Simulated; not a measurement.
```xyz
2
Lattice="3.8000 0.0000 0.0000 0.0000 3.8000 0.0000 0.0000 0.0000 3.8000" Properties=species:S:1:pos:R:3 pbc="T T T"
Tl    0.0000    0.0000    0.0000
Cl    1.9000    1.9000    1.9000
```

```yaml
orbitals: PBE
datasets: hard PAW set made for 700 eV
k_mesh: 4×4×4
empty_bands: 144
response_cutoff: 200 eV
wave_cutoff: 700 eV
frequencies: contour deformation
q_→_0_term: the completed-sum build's own treatment
band_sums: completed
spin-orbit_coupling: off
```

Program: an electronic-structure code. The Kohn-Sham gap (direct at k = (0, 0, -0.5)) is 2.01 eV and the electronic dielectric constant on this mesh 5.8.

What G0W0 gap follows between the same band edges?

3.36 eV, a change of +1.35 eV. The valence edge moves by -1.37 eV (Z = 0.76) and the conduction edge by -0.02 eV (Z = 0.81).

This ran on a trial build of the method. The cell is a model at fixed atoms and needn't be the relaxed known crystal. Points k are given in fractions of the reciprocal vectors. The mesh is coarse, so these are values at the stated settings, not converged ones. The response is still cut, so the gap isn't quite at its basis limit. The build that completes the sums treats q → 0 its own way, which shifts gaps on a coarse mesh by up to tenths of an eV. The gap is read on the mesh, and the crystal's band edges can lie off it. Meshes this coarse can overestimate the dielectric constant by a tenth and more.
